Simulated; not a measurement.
# 17O NMR of the central transition in Ta₂O₅ under strain

Cell: an entry of the Crystallography Open Database (COD), relaxed with PBE at fixed cell and then changed (z stretched by 1 %, ions relaxed).

```
CELL_PARAMETERS angstrom
3.67700 0.00000 0.00000
0.00000 6.21700 0.00000
0.00000 0.00000 7.87194
ATOMIC_POSITIONS crystal
Ta 0.50000 0.50000 0.50000
Ta 0.50000 0.50000 0.00000
Ta 0.00000 0.00000 0.50000
Ta 0.00000 0.00000 0.00000
O 0.99858 0.67797 0.50000
O 0.00142 0.32203 0.50000
O 0.00142 0.67797 0.00000
O 0.99858 0.32203 0.00000
O 0.50000 0.50000 0.75000
O 0.50000 0.50000 0.25000
O 0.50000 0.00000 0.50000
O 0.50000 0.00000 0.00000
O 0.00000 0.00000 0.75000
O 0.00000 0.00000 0.25000
```

Atoms are numbered from 1 in the order listed; like atoms form one site, named after its first atom.

Method: Kohn–Sham DFT, PBE, plane waves and PAW, scalar-relativistic, 420 eV cutoff, Γ-centred 7×4×3 k-points, Fermi–Dirac smearing 0.02 eV.

17O has I = 5/2 and Q = -25.58 mb (Pyykkö 2018); at 21.1 T its Larmor frequency is ν₀ = 121.8 MHz. Only the quadrupole interaction is simulated: positions count from each site's isotropic chemical shift, and J coupling is left out, as are shift anisotropy and dipolar coupling, which fast spinning averages.

Task: Give C_Q, η, the quadrupolar product P_Q = |C_Q|(1 + η²/3)^½, the second-order isotropic shift and the breadth of the pattern (fast magic-angle spinning) for each O site.

Result: 

```
site                 first shell  C_Q (MHz)     η  P_Q (MHz)  δ_QIS (ppm)  breadth (kHz)
  O5         3 Ta at 2.00–2.15 Å      -3.86  0.52       4.03        -6.58           1.86
  O9  2 Ta at 1.97 Å, angle 180°       1.82  0.44       1.88        -1.42          0.402
 O11  2 Ta at 1.84 Å, angle 180°      -4.27  0.07       4.27        -7.37           1.97
 O13  2 Ta at 1.97 Å, angle 180°       1.62  0.09       1.62        -1.06          0.286
```

δ_QIS = −(ν_Q²/30ν₀²)[I(I+1) − 3/4](1 + η²/3) × 10⁶ ppm with ν_Q = 3|C_Q|/[2I(2I−1)]; it falls as 1/B₀² in ppm, and the breadth as 1/B₀ in kHz.

This high-symmetry form of Ta2O5 is unstable when cold, to bending of the straight metal–oxygen–metal chains of this idealised model. The symmetry of the cell holds that distortion back, wholly or in part, and it would change the field gradients, the more the larger the distortion. Without spin–orbit coupling the gradients at and beside Ta can be off by some per cent, at some sites by more. With a gap of 0.4 eV on this mesh, the gradients can still move by some per cent as the k-mesh gets denser. At this changed cell the PBE pressure is 5 GPa.

Run time: the run behind this (14 atoms in its input) needed 11 s (wall time) on 4 threads of Arm Neoverse V1, with a peak memory of 0.74 GiB. The command was `dft run input.yaml --threads 4 --pin off --max-ram 8192MiB --backend cpu --events-out ev --progress --plain --runs-dir out`. The host was shared, so the time is rough. The program was a development build.
